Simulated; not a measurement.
Phonon spectrum of ZnCdS₂

The calculation used DFT PBE, scalar-relativistic, plane waves, PAW. Plane waves to 420 eV; Γ-centred k mesh 8×8×6; fixed occupations. No spin polarisation. Phonons by linear response, acoustic sum rule imposed.

Equilibrium structure at this level:
```
CELL_PARAMETERS angstrom
3.99646 0.00000 0.00000
0.00000 3.99646 0.00000
0.00000 0.00000 5.74438
ATOMIC_POSITIONS crystal
Zn 0.00000 0.00000 0.00000
Cd 0.50000 0.50000 0.50000
S 0.00000 0.50000 0.22486
S 0.50000 0.00000 0.77514
```

The structure comes from a generated guess, relaxed at this level; another structure or a mixture of phases may lie lower. The q mesh is coarse, so values between its points are rough. The run warned that its linear response isn't converged on this k mesh, so dielectric tensors, Born charges and infrared intensities are rough, and the frequencies may be too.

Force constants from linear response on a 2×2×1 q mesh.

(1) Is the structure dynamically stable on the q mesh?

(2) Give the frequencies (cm⁻¹) at the zone-boundary points of high symmetry (interpolated where a point lies off the q mesh).

## Answers

(1) Yes, on this mesh: no mode is imaginary. Between the mesh points the interpolation dips to 17i cm⁻¹.

(2)
```tsv
point	q	frequencies
X	0.000 0.500 0.000	51 69 79 84 136 152 246 255 270 272 292 301
M	0.500 0.500 0.000	57 67 67 87 174 174 263 273 273 277 286 289
Z	0.000 0.000 0.500	17i 17i 71 71 112 121 234 234 270 270 288 312
R	0.000 0.500 0.500	50 52 68 74 144 164 246 255 271 271 292 299
A	0.500 0.500 0.500	77 97 101 101 157 157 266 269 275 275 276 294
```

Run time: the PBE phonon run behind this took 11 min of wall time on one thread of Intel Xeon Platinum 8488C (Sapphire Rapids), with a peak memory of 2 GiB. The command was `dft run input.yaml --threads 1 --pin off --max-ram 2560MiB --backend cpu --events-out ev --progress --plain --runs-dir out`. The host was shared, so the time is rough. The program was a development build.
